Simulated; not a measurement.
Level of theory: DFT PBE, scalar-relativistic, plane waves, PAW. Cutoff 420 eV, Γ-centred meshes of about 0.25 Å⁻¹ or finer for metals and 0.3 Å⁻¹ for insulators (2π included), Gaussian smearing. No spin polarisation.

This relaxed WCl cell comes from a structure search over trial cells.

```yaml
crystal:
  lattice:
    - [1.63782, 0.94559, 9.54891]
    - [-1.63782, 0.94559, 9.54891]
    - [0.00000, -1.89119, 9.54891]
  atoms:
    - { symbol: W, position: [0.80402, 0.80402, 0.80402] }
    - { symbol: W, position: [0.19598, 0.19598, 0.19598] }
    - { symbol: Cl, position: [0.40326, 0.40326, 0.40326] }
    - { symbol: Cl, position: [0.59674, 0.59674, 0.59674] }
```

Wave vectors count in units of this cell's reciprocal vectors.

Question: Does it survive phonon and random-displacement tests?

Answer: No. The phonons at Γ go imaginary, to 162i cm⁻¹ at q = (0.00, 0.00, 0.00). (Phonon run: 12×12×12 k mesh, Gaussian smearing of 0.10 eV.) With atoms moved at random and symmetry off, it falls by 175 meV/atom into C2/m (No. 12). Conventional cell: a = 5.501 Å, b = 3.176 Å, c = 9.615 Å, β = 90.6°. Around W lie 3 Cl at 2.58 Å and 3 W at 2.60–2.61 Å; Cl is surrounded by 3 W at 2.58 Å.

```cif
data_structure
_symmetry_space_group_name_H-M 'C2/m'
_symmetry_Int_Tables_number 12
_cell_length_a 5.5014
_cell_length_b 3.1756
_cell_length_c 9.6151
_cell_angle_alpha 90.000
_cell_angle_beta 90.615
_cell_angle_gamma 90.000
_cell_volume 167.97
loop_
_atom_site_label
_atom_site_type_symbol
_atom_site_symmetry_multiplicity
_atom_site_Wyckoff_symbol
_atom_site_fract_x
_atom_site_fract_y
_atom_site_fract_z
_atom_site_occupancy
W1 W 4 i 0.66924 0.00000 0.59604 1
Cl1 Cl 4 i 0.83939 0.50000 0.78513 1
```

Weakly bound directions are ill-defined at this level, which has no dispersion term. Spin–orbit coupling, which can matter for W, is left out. Phonons of metals hang on the k mesh and the smearing.

Wall-clock times, where recorded: PBE cell relaxation (2 runs, 4 atoms), 2.1 to 2.6 min each on 1 to 4 threads; PBE phonon run, 12 min on 3 threads. They ran on Arm Neoverse V2. Launch command of the longest: `dft run input.yaml --threads 3 --pin off --max-ram 7680MiB --backend cpu --events-out ev --progress --plain --runs-dir out`. The times give a sense of scale, and aren't a controlled comparison. The hosts were shared with other jobs. The program was a development build.
